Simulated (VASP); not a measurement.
Wanted: the native input for a VASP 6.6.1 run.

```
Task                   : single point
Functional             : PBE
Potentials or basis    : VASP PAW PBE potentials, release 64 (Zn)
Cutoff                 : 520 eV
k mesh                 : 3 × 3 × 3
Occupations            : gaussian, width 0.1 eV
Spin                   : no spin polarisation
Dipole correction      : no
Further INCAR settings : ALGO = Fast; EDIFF = 1e-07; NBANDS = 84
```

The structure of Zn lies in POSCAR:

```
Zn
1.0
    3.2008880594      1.8480335828      5.4588014166
   -3.2008880594      1.8480335828      5.4588014166
    0.0000000000     -3.6960671654      5.4588014166
Zn
12
Direct
    0.0101900000      0.6536100000      0.0101900000
    0.0101900000      0.0101900000      0.6536100000
    0.6536100000      0.0101900000      0.0101900000
    0.9898100000      0.3463900000      0.9898100000
    0.3463900000      0.9898100000      0.9898100000
    0.9898100000      0.9898100000      0.3463900000
    0.2211800000      0.6306000000      0.2211800000
    0.2211800000      0.2211800000      0.6306000000
    0.6306000000      0.2211800000      0.2211800000
    0.7788200000      0.3694000000      0.7788200000
    0.3694000000      0.7788200000      0.7788200000
    0.7788200000      0.7788200000      0.3694000000
```

The cell was built by a generator and needn't be a form met in nature.

The input as run:

INCAR

```
SYSTEM = Zn
  PREC = Accurate
  ENCUT = 520
  EDIFF = 1E-7
  ISMEAR = 0
  SIGMA = 0.1
  LREAL = .False.
  LASPH = .True.
  NELM = 100
  ALGO = Fast
  ISIF = 2
  LWAVE = .False.
  LCHARG = .True.
  GGA = PE
  LELF = .True.
  LVHAR = .True.
  NBANDS = 84
```

KPOINTS

```
regular mesh
0
Gamma
  3 3 3
  0 0 0
```

Potentials or basis: VASP PAW PBE potentials, release 64 (Zn).

Command:

```bash
$ cat potpaw_PBE.64/Zn/POTCAR > POTCAR
$ mpirun -np 1 vasp_std > vasp.out
```

It gave:

- Pressure: 29.3 GPa
- Largest force: 3.670 eV/Å
- Band gap on the k mesh: none (metal or under the smearing width)

Caveat: the k mesh is coarse (spacing up to 0.40 Å⁻¹), so the values aren't converged; the pressure on the cell as given is tens of GPa; forces of over 1 eV/Å show positions far from the minimum, so gaps and moduli don't describe the material at rest.

It took 3.9 min on 1 thread of Intel(R) Xeon(R) Platinum 8259CL CPU @ 2.50GHz (Skylake/Cascade Lake), with other jobs on the host, peak memory 0.36 GiB.
